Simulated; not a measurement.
## Relaxing GeS in the wurtzite type

First guess:

```
CELL_PARAMETERS angstrom
3.70478 0.00000 0.00000
-1.85239 3.20843 0.00000
0.00000 0.00000 6.03878
ATOMIC_POSITIONS crystal
Ge 0.33333 0.66667 0.00000
Ge 0.66667 0.33333 0.50000
S 0.33333 0.66667 0.37600
S 0.66667 0.33333 0.87600
```

All numbers below come from DFT, PBE, PAW with the program's default frozen-core files, scalar-relativistic.

Cell and atoms relax within the symmetry of the start on a 10×10×6 k mesh with 0.03 eV Fermi–Dirac smearing.

The start is built from a prototype, known or not as a phase of this compound; the cutoff is 420 eV.

Question: What is the pressure of the first guess?

Answer: 36.1 GPa.

Question: What does it relax to?

Answer: a = 4.615 Å, b = 4.615 Å, c = 5.581 Å, α = 90.00°, β = 90.00°, γ = 120.00° (conventional cell), 25.74 Å³ per atom:
```
CELL_PARAMETERS angstrom
4.61543 0.00000 0.00000
-2.30771 3.99708 0.00000
0.00000 0.00000 5.58147
ATOMIC_POSITIONS crystal
Ge 0.33333 0.66667 0.96699
Ge 0.66667 0.33333 0.46699
S 0.33333 0.66667 0.40901
S 0.66667 0.33333 0.90901
```

Question: How much energy does the relaxation release?

Answer: 946 meV/atom.

The run behind this (4 atoms in its input) needed 2.8 min on one thread (processor not recorded). The program was a development build.
